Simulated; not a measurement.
All numbers below come from an electronic-structure code, DFT PBE, scalar-relativistic, plane waves, PAW. All cells share a 420 eV cutoff and Γ-centred k meshes spaced at most about 0.3 Å⁻¹ (about 0.25 or finer for metals, 2π included). No spin polarisation in the final relaxations.

These are static total energies at zero pressure.

Two forms of GeSb₂O were relaxed alike.

A.

```
Ge Sb O
1.0
     3.20935    0.00000    0.00000
    -1.60468    2.77938    0.00000
     0.00000    0.00000    9.98250
Ge Sb O
1 2 1
Direct
  0.00000 0.00000 0.50000
  0.00000 0.00000 0.80084
  0.00000 0.00000 0.19916
  0.00000 0.00000 0.00000
```

B.

```
Ge Sb O
1.0
     3.15830   -3.83747    0.00000
     3.15830    3.83747    0.00000
     0.00000    0.00000    4.41892
Ge Sb O
1 2 1
Cartesian
  3.1583 0.0000 0.0000
  3.1583 1.8302 2.2095
  3.1583 -1.8302 2.2095
  0.0000 0.0000 2.2095
```

Question: Which is lower in energy, and by how much?

Answer: A is lower, by 83 meV/atom. A has space group P6/mmm (No. 191), 22.3 Å³/atom and no gap on its mesh; B has space group Cmmm (No. 65), 26.8 Å³/atom and no gap. Counting Ge or Sb atoms around O (for each partner element, those within 1.25 times its shortest distance or 1.15 times the sum of covalent radii, where it is the nearest in units of that sum or under 1.3), A and B both have O 2. The denser one is the lower, and pressure would at first widen the difference. Both come from invented guesses. A third cell relaxed alike, in Amm2, lies 125 meV/atom below the lower of the two.

These runs have no spin–orbit coupling, which can matter for Sb. Cells relaxed within their symmetry can be saddle points.

Time and hardware: 3 of the runs behind this (PBE cell relaxation; inputs of 4 atoms) took 1.9 to 8.5 min of wall time each, on one thread of Intel Xeon at 2.7 GHz. Launch command: `dft run input.yaml --threads 1 --pin off --max-ram 2560MiB --backend cpu --events-out ev --progress --plain --runs-dir out`. The hosts were shared, and the program was a development build.
